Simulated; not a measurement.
Relaxed bulk TlI, space group Pm-3m (No. 221):

```
CELL_PARAMETERS angstrom
4.28610 0.00000 0.00000
0.00000 4.28610 0.00000
0.00000 0.00000 4.28610
ATOMIC_POSITIONS crystal
Tl 0.00000 0.00000 0.00000
I 0.50000 0.50000 0.50000
```

Miller indices refer to the conventional cell of Pm-3m (No. 221), a = 4.286 Å, b = 4.286 Å, c = 4.286 Å, α = 90.00°, β = 90.00°, γ = 90.00°. The bulk's gap is 1.82 eV.

Consider the (110) slab of 4 planes, 9.1 Å thick with 15 Å of vacuum as cut; outer planes TlI (top) and TlI (bottom), all atoms relaxed.

Theory: DFT PBE, scalar-relativistic, plane waves, PAW. Plane waves to 420 eV, a k mesh through Γ of 6×5×1 on the computed 8-atom cell and Gaussian smearing (0.05 eV); no spin polarisation. The cell repeats along c with a dipole correction in the vacuum.

The cut is weakly bound, and this functional has no dispersion correction. The slab's inner planes relax by over 3 % too, so it holds no bulk-like region.

Task: Estimate the surface energy (mean of both faces).

Result: 0.08 J/m².

Task: Predict the gap of the slab on the mesh.

Result: 1.99 eV.

Task: The top two planes lie 3.031 Å apart in the bulk. How does relaxation change this?

Result: The spacing becomes 2.830 Å (-6.6 %), and the top plane rumples by 0.150 Å.

With no bulk-like middle, the error of these values can't be bounded.

Spin-orbit coupling is left out, which matters for the bands of heavy elements. An odd k mesh misses the midpoints of the zone's edges, so a slab's gap and band edges read on it can be off.

γ = (E_slab − N·E_bulk)/2A = 0.260 eV / (2 × 25.98 Å²) = 5.0 meV/Å² = 0.08 J/m², with N = 8 atoms. The cut crosses 4 bonds a cell (neighbours within 10 % of the shortest distances), so each costs 0.07 eV on this count. The top two spacings change in opposite senses (-6.6 and +6.6 %). The top plane, flat in the bulk, buckles with I 0.15 Å above Tl: the anion outward, the common sense of rumpling on ionic faces.

Wall times, where recorded: PBE cell relaxation (2 atoms), 5.4 s; PBE single point (2 runs, 2 to 8 atoms), 3.7 to 34 s each; PBE relaxation (8 atoms), 2.6 min. They ran on 2 threads of Arm Neoverse V1. Launch command: `dft run input.yaml --threads 2 --pin off --max-ram 5632MiB --backend cpu --events-out ev --progress --plain --runs-dir out`. This isn't a like-for-like benchmark. The hosts were shared, and the program was a development build.
